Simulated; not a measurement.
# Trial structures of ZrVSe2: starts and ends

Level of theory: DFT PBE, scalar-relativistic, plane waves, PAW. Settings: cutoff 420 eV, Γ-centred meshes spaced at most about 0.3 Å⁻¹, and about 0.25 Å⁻¹ or finer for metals (2π included), Gaussian smearing. Collinear spin in cells that started with moments and kept them past the coarse steps, no spin elsewhere.

Each guess was relaxed in cell and atoms at zero pressure, within the symmetry of its start. All energies are static (0 K, no zero-point motion). Coordination counts Se atoms around V and Zr (those within 1.25 times the shortest such distance or 1.15 times the sum of covalent radii).

```tsv
guess	made from	start group	V start (Å³/atom)	end group	V end (Å³/atom)	coordination at the end	gap on mesh (eV)	largest moment (μB)	E over the lowest end (meV/atom)
1	CrCoPt2 type	P4/mmm	22.4	P4/mmm	17.4	Zr 8, V 8	0	1.7	12
2	random cell	Cmmm	23.4	P4/mmm	19.9	Zr 6, V 6	0	2.5	0
3	random cell	P-6m2	22.8	?	?	?	?	?	?
4	CaFeO2 type	P4/mmm	20.7	P4/mmm	19.4	Zr 8, V 4	0	1.2	197
```

Guess 3 as it starts:

Space group P-6m2 (No. 187). a = 3.992 Å, b = 3.992 Å, c = 6.613 Å, α = 90.00°, β = 90.00°, γ = 120.00°
```json
{"atom": "Zr", "site": "1a", "symmetry": "-6m2", "x": "0.0000", "y": "0.0000", "z": "0.0000"}
{"atom": "V", "site": "1e", "symmetry": "-6m2", "x": "0.6667", "y": "0.3333", "z": "0.0000"}
{"atom": "Se", "site": "2i", "symmetry": "3m.", "x": "0.6667", "y": "0.3333", "z": "0.3127"}
```

**Question.** Fill in the missing row: what does this guess relax into, and where does it rank?

**Answer.** It ends in space group P-6m2 (No. 187), with a = 4.434 Å, c = 8.980 Å, 38.2 Å³/atom and no gap, with moments up to 0.5 μB. It lies 0.91 eV/atom over the lowest end, above guess 4 and so the highest of the set. Counting Se atoms around V and Zr, this end has Zr 6, V 2 and the lowest (guess 2) has Zr 6, V 6.

```cif
data_structure
_symmetry_space_group_name_H-M 'P-6m2'
_symmetry_Int_Tables_number 187
_cell_length_a 4.4345
_cell_length_b 4.4345
_cell_length_c 8.9803
_cell_angle_alpha 90.000
_cell_angle_beta 90.000
_cell_angle_gamma 120.000
_cell_volume 152.93
loop_
_atom_site_label
_atom_site_type_symbol
_atom_site_symmetry_multiplicity
_atom_site_Wyckoff_symbol
_atom_site_fract_x
_atom_site_fract_y
_atom_site_fract_z
_atom_site_occupancy
Zr1 Zr 1 a 0.00000 0.00000 0.00000 1
V1 V 1 e 0.66667 0.33333 0.00000 1
Se1 Se 2 i 0.66667 0.33333 0.24828 1
```

Energies over the elements count from the elements' standard structures at the same level, with no fitted energy shifts.

**Question.** Is the lowest end bound against the elements?

**Answer.** Yes: its formation energy is −0.68 eV/atom. Whether it is stable depends on the other phases of the system, which aren't compared here.

The k mesh leaves some 4 meV/atom of noise in the energy of each metallic cell. No dispersion correction is applied, so the spacing and binding between layers, chains or molecules are poorly described (P-6m2), and this can change margins and order among such cells. No Hubbard U is applied to the 3d shell of V. The reference form of Se is held partly by dispersion forces, which this level lacks. The magnetic state reached may not be the lowest. Cells relaxed within their symmetry can be saddle points. A lower structure may well exist outside this small set. Some structure types and database cells were kept out of the candidates from the start, so a known form may be missing.

Run times: 4 of the runs behind this (PBE cell relaxation; inputs of 4 atoms) took 99 s to 7.8 min of wall time each, on one thread of AMD EPYC 9R45 (Zen 5). Launch command: `dft run input.yaml --threads 1 --pin off --max-ram 2560MiB --backend cpu --events-out ev --progress --plain --runs-dir out`. The hosts were shared with other jobs. The program was a development build.
